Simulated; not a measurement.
Steps from a short run of molecular dynamics on a 2×2×1 supercell (16 atoms) of CdHgSe₂ (ordering on zincblende), relaxed with r2SCAN; forces from r2SCAN, 2×2×2 mesh, Fermi-Dirac smearing of 0.020 eV, a Nosé-Hoover thermostat at fixed volume, set at 100 K. Computed, non-magnetic; the trajectory is short and the cell small, so nothing here is a converged average. The structure comes from a prototype and may be hypothetical.

Cell vectors in Å:
```
8.7224 0.0000 0.0000
0.0000 8.7224 0.0000
0.0000 0.0000 6.1407
```

Problem. At 6 fs the positions in Å are
```
Cd   0.003  -0.001   0.001
Se   0.001   2.182   1.516
Hg   2.179   2.178   3.073
Se   2.198   0.011   4.633
Cd   0.002   4.354   0.005
Se  -0.002   6.534   1.502
Hg   2.182   6.550   3.068
Se   2.176   4.364   4.616
Cd   4.359  -0.001   0.002
Se   4.366   2.176   1.516
Hg   6.544   2.175   3.070
Se   6.541   0.003   4.628
Cd   4.359   4.356   0.004
Se   4.357   6.550   1.510
Hg   6.534   6.542   3.071
Se   6.542   4.364   4.625
```
What are the forces, and how far does the free energy (smearing included) lie above that of step 0, with the atoms on their sites?

Solution. 0.2 meV an atom; forces in eV/Å:
```
Cd   0.010   0.002  -0.020
Se   0.012  -0.041   0.002
Hg   0.016   0.019  -0.018
Se  -0.121  -0.056  -0.050
Cd  -0.004   0.001  -0.060
Se   0.001   0.057   0.092
Hg  -0.037   0.011   0.005
Se   0.035   0.012   0.042
Cd   0.066   0.029   0.011
Se  -0.025   0.029   0.005
Hg  -0.006   0.024   0.022
Se   0.029  -0.021  -0.008
Cd  -0.014   0.014  -0.028
Se   0.020  -0.065   0.013
Hg   0.027   0.005  -0.008
Se  -0.008  -0.019   0.002
```

Problem. At 9 fs the positions in Å are
```
Cd   0.005  -0.001   0.002
Se   0.001   2.183   1.516
Hg   2.179   2.177   3.074
Se   2.206   0.016   4.637
Cd   0.003   4.351   0.007
Se  -0.003   6.531   1.495
Hg   2.183   6.554   3.066
Se   2.174   4.366   4.612
Cd   4.358  -0.002   0.003
Se   4.368   2.174   1.516
Hg   6.545   2.173   3.069
Se   6.541   0.005   4.630
Cd   4.358   4.354   0.005
Se   4.355   6.554   1.507
Hg   6.531   6.542   3.072
Se   6.543   4.365   4.626
```
What are the forces, and how far does the free energy (smearing included) lie above that of step 0, with the atoms on their sites?

Solution. 0.5 meV an atom; forces in eV/Å:
```
Cd   0.015   0.002  -0.029
Se   0.018  -0.062   0.009
Hg   0.024   0.028  -0.027
Se  -0.182  -0.084  -0.083
Cd  -0.006   0.002  -0.089
Se   0.002   0.086   0.143
Hg  -0.054   0.015   0.007
Se   0.051   0.018   0.057
Cd   0.100   0.043   0.017
Se  -0.037   0.043   0.013
Hg  -0.010   0.036   0.033
Se   0.043  -0.031  -0.019
Cd  -0.020   0.021  -0.042
Se   0.030  -0.097   0.026
Hg   0.039   0.008  -0.012
Se  -0.012  -0.028  -0.004
```

Problem. At 12 fs the positions in Å are
```
Cd   0.006  -0.001   0.002
Se   0.002   2.184   1.516
Hg   2.178   2.176   3.076
Se   2.214   0.021   4.641
Cd   0.004   4.347   0.009
Se  -0.004   6.527   1.487
Hg   2.183   6.558   3.065
Se   2.171   4.367   4.608
Cd   4.357  -0.003   0.003
Se   4.370   2.172   1.516
Hg   6.546   2.170   3.069
Se   6.541   0.006   4.632
Cd   4.357   4.351   0.007
Se   4.353   6.558   1.504
Hg   6.527   6.542   3.072
Se   6.543   4.366   4.627
```
What are the forces, and how far does the free energy (smearing included) lie above that of step 0, with the atoms on their sites?

Solution. 0.9 meV an atom; forces in eV/Å:
```
Cd   0.019   0.003  -0.038
Se   0.024  -0.082   0.016
Hg   0.032   0.037  -0.036
Se  -0.242  -0.110  -0.115
Cd  -0.008   0.003  -0.119
Se   0.003   0.115   0.192
Hg  -0.071   0.019   0.009
Se   0.067   0.023   0.071
Cd   0.135   0.057   0.024
Se  -0.049   0.057   0.022
Hg  -0.013   0.047   0.043
Se   0.056  -0.041  -0.028
Cd  -0.026   0.028  -0.056
Se   0.039  -0.129   0.040
Hg   0.051   0.010  -0.016
Se  -0.016  -0.037  -0.009
```

Problem. At 18 fs the positions in Å are
```
Cd   0.010  -0.001   0.003
Se   0.003   2.185   1.516
Hg   2.177   2.173   3.078
Se   2.230   0.032   4.649
Cd   0.007   4.341   0.013
Se  -0.005   6.521   1.474
Hg   2.185   6.567   3.062
Se   2.167   4.371   4.601
Cd   4.355  -0.004   0.005
Se   4.374   2.168   1.515
Hg   6.548   2.165   3.068
Se   6.541   0.009   4.635
Cd   4.355   4.347   0.010
Se   4.349   6.565   1.499
Hg   6.520   6.542   3.073
Se   6.543   4.369   4.628
```
What are the forces, and how far does the free energy (smearing included) lie above that of step 0, with the atoms on their sites?

Solution. 2.0 meV an atom; forces in eV/Å:
```
Cd   0.027   0.003  -0.054
Se   0.034  -0.121   0.031
Hg   0.046   0.057  -0.053
Se  -0.359  -0.158  -0.178
Cd  -0.011   0.006  -0.175
Se   0.006   0.169   0.283
Hg  -0.103   0.024   0.013
Se   0.096   0.032   0.097
Cd   0.203   0.086   0.036
Se  -0.070   0.084   0.039
Hg  -0.019   0.069   0.062
Se   0.080  -0.060  -0.047
Cd  -0.036   0.042  -0.083
Se   0.057  -0.192   0.068
Hg   0.072   0.014  -0.022
Se  -0.024  -0.054  -0.018
```

Problem. At 30 fs the positions in Å are
```
Cd   0.016  -0.002   0.005
Se   0.006   2.185   1.516
Hg   2.174   2.169   3.083
Se   2.256   0.050   4.662
Cd   0.011   4.327   0.019
Se  -0.009   6.510   1.451
Hg   2.186   6.583   3.057
Se   2.160   4.378   4.587
Cd   4.354  -0.005   0.009
Se   4.382   2.162   1.515
Hg   6.552   2.156   3.067
Se   6.542   0.014   4.642
Cd   4.350   4.338   0.016
Se   4.343   6.576   1.488
Hg   6.505   6.542   3.075
Se   6.544   4.373   4.630
```
What are the forces, and how far does the free energy (smearing included) lie above that of step 0, with the atoms on their sites?

Solution. 4.7 meV an atom; forces in eV/Å:
```
Cd   0.038   0.000  -0.078
Se   0.049  -0.183   0.057
Hg   0.069   0.097  -0.080
Se  -0.550  -0.239  -0.283
Cd  -0.016   0.021  -0.268
Se   0.010   0.254   0.430
Hg  -0.156   0.028   0.019
Se   0.143   0.043   0.139
Cd   0.322   0.134   0.055
Se  -0.106   0.129   0.069
Hg  -0.029   0.110   0.094
Se   0.117  -0.093  -0.078
Cd  -0.049   0.067  -0.134
Se   0.088  -0.300   0.121
Hg   0.109   0.018  -0.032
Se  -0.038  -0.085  -0.032
```

Problem. At 39 fs the positions in Å are
```
Cd   0.022  -0.003   0.005
Se   0.008   2.183   1.517
Hg   2.173   2.166   3.087
Se   2.269   0.061   4.669
Cd   0.014   4.317   0.022
Se  -0.011   6.505   1.439
Hg   2.187   6.596   3.053
Se   2.156   4.383   4.578
Cd   4.356  -0.005   0.013
Se   4.386   2.158   1.516
Hg   6.554   2.149   3.066
Se   6.544   0.017   4.646
Cd   4.346   4.331   0.019
Se   4.339   6.582   1.481
Hg   6.495   6.542   3.076
Se   6.544   4.375   4.631
```
What are the forces, and how far does the free energy (smearing included) lie above that of step 0, with the atoms on their sites?

Solution. 6.6 meV an atom; forces in eV/Å:
```
Cd   0.040  -0.007  -0.088
Se   0.053  -0.209   0.069
Hg   0.083   0.129  -0.095
Se  -0.634  -0.285  -0.328
Cd  -0.019   0.043  -0.312
Se   0.013   0.286   0.502
Hg  -0.188   0.024   0.020
Se   0.167   0.044   0.162
Cd   0.378   0.160   0.056
Se  -0.125   0.152   0.088
Hg  -0.034   0.137   0.111
Se   0.131  -0.113  -0.095
Cd  -0.053   0.083  -0.167
Se   0.104  -0.358   0.152
Hg   0.132   0.018  -0.036
Se  -0.046  -0.103  -0.039
```

The r2SCAN dynamics run behind this (16 atoms in its input) took 3 min on 4 threads of Intel Xeon 6975P-C (Granite Rapids), with a peak memory of 3 GiB. Launch command: `dft run input.yaml --threads 4 --pin off --max-ram 3686MiB --backend cpu --events-out ev --progress --plain --runs-dir out`. The host was shared, and the program was a development build.
